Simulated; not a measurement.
Computed with DFT PBE, scalar-relativistic, plane waves, PAW. All cells share a 420 eV cutoff and Γ-centred k meshes spaced at most about 0.3 Å⁻¹ (about 0.25 or finer for metals, 2π included). No spin polarisation.

Each guess is relaxed in cell and atoms at zero pressure, on a coarse mesh first where it starts far from rest and then on a converged one. The steps can't lower the symmetry of the start, but it can rise. Energies are static (0 K, no zero-point motion).

Two unrelaxed guesses for HfAl₂N₃:

A.

```
Hf Al N
1.0
     3.37751    0.00000    0.00000
    -1.68875    2.92501    0.00000
     0.00000    0.00000    8.27317
Hf Al N
1 2 3
Direct
  0.00000 0.00000 0.00000
  0.33333 0.66667 0.66667
  0.66667 0.33333 0.33333
  0.66667 0.33333 0.83333
  0.00000 0.00000 0.50000
  0.33333 0.66667 0.16667
```

B.

```
Hf Al N
1.0
    -1.68875    1.68875    7.16478
     1.68875   -1.68875    7.16478
     1.68875    1.68875   -7.16478
Hf Al N
1 2 3
Cartesian
  0.0000 0.0000 0.0000
  0.0000 0.0000 9.5531
  0.0000 0.0000 4.7765
  0.0000 0.0000 2.3883
  0.0000 0.0000 11.9413
  0.0000 0.0000 7.1648
```

Problem. Which guess leads to the lower structure, and by how much?

Solution. A ends lower, by 111 meV/atom. A: P-3m1 at 13.6 Å³/atom → P-3m1 at 9.6 Å³/atom; B: I4/mmm at 13.6 Å³/atom → I4/mmm at 9.9 Å³/atom. Counting N atoms around Al and Hf (those within 1.25 times the shortest such distance or 1.15 times the sum of covalent radii, 1.27 where that leaves under three; a plus sign parts nearer from farther groups), the end of A has Hf 6, Al 6 and the end of B has Hf 6, Al 1+5. End of A. Conventional cell: a = 2.980 Å, c = 7.516 Å. Hf is surrounded by 6 N at 2.26 Å, 6 Hf at 2.98 Å and 6 Al at 3.10 Å; Al is surrounded by 6 N at 2.05–2.08 Å, 9 Al at 2.91–2.98 Å and 3 Hf at 3.10 Å; N on a site of symmetry 3m has 3 Al at 2.05 Å and 3 Hf at 2.26 Å; 1 more site not described. End of B. Conventional cell: a = 3.050 Å, c = 12.828 Å. Hf is surrounded by 6 N at 2.16–2.25 Å, 4 Hf at 3.05 Å and 8 Al at 3.08 Å; Al is surrounded by 1 N at 1.96 Å, 5 N at 2.16–2.20 Å, 8 Al at 2.94–3.05 Å and 4 Hf at 3.08 Å; around N on a site of symmetry 4mm lie 1 Al at 1.96 Å, 4 Al at 2.16 Å and 1 Hf at 2.25 Å; 1 more site not described.

Ends held by symmetry can be saddle points. Neither end is the lowest form computed: that has Hf and Al ordered on wurtzite sites, space group P3m1 (No. 156) and lies 33 meV/atom below the better end. These runs have no spin–orbit coupling, which can matter for Hf. Some structure types and database cells were kept out of the candidates from the start, so a known form may be missing.
